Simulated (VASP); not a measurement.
Set up this calculation in VASP 6.6.1, as the native input.

- Task: single point
- Functional: PBE
- Potentials or basis: VASP PAW PBE potentials, release 64 (Pt, S)
- Cutoff: 520 eV
- k mesh: 13 × 13 × 13
- Occupations: fermi-dirac, width 0.05 eV
- Spin: no spin polarisation
- Dipole correction: no
- Further INCAR settings: ALGO = Normal; EDIFF = 1e-06; NBANDS = 15

The structure of PtS lies in POSCAR:

```
PtS
1.0
    0.0000000000      2.5243558418      2.5243558418
    2.5243558418      0.0000000000      2.5243558418
    2.5243558418      2.5243558418      0.0000000000
Pt S
1 1
Direct
    0.0000000000      0.0000000000      0.0000000000
    0.5000000000      0.5000000000      0.5000000000
```

The cell comes from a database or a generator and needn't be the stable form of this composition.

The input as run:

INCAR

```
SYSTEM = PtS
PREC     = Accurate       ! precision mode
ENCUT    = 520            ! plane-wave cutoff, eV
EDIFF    = 1E-6           ! SCF threshold, eV
ISMEAR   = -1             ! smearing method
SIGMA    = 0.05           ! smearing width, eV
LREAL    = .FALSE.        ! projectors in reciprocal space
LASPH    = .TRUE.         ! aspherical terms in the spheres
NELM     = 100            ! most SCF steps
ALGO     = Normal         ! electronic algorithm
ISIF     = 2              ! what is computed and relaxed
LWAVE    = .FALSE.        ! write WAVECAR
LCHARG   = .FALSE.        ! write CHGCAR
GGA      = PE             ! functional
NBANDS   = 15             ! bands
```

KPOINTS

```
Automatic mesh
0
G
  13 13 13
  0 0 0
```

Potentials or basis: VASP PAW PBE potentials, release 64 (Pt, S).

Run with:

```console
$ cat potpaw_PBE.64/Pt/POTCAR potpaw_PBE.64/S/POTCAR > POTCAR
$ mpirun -np 1 vasp_std > vasp.out
```

It gave:

| Item | Value |
| --- | --- |
| Pressure | -0.2 GPa |
| Band gap on the k mesh | none (metal or under the smearing width) |

Run time: 25 s on 1 thread of Intel(R) Xeon(R) Platinum 8488C (Sapphire Rapids) (shared host), peak memory 0.18 GiB.
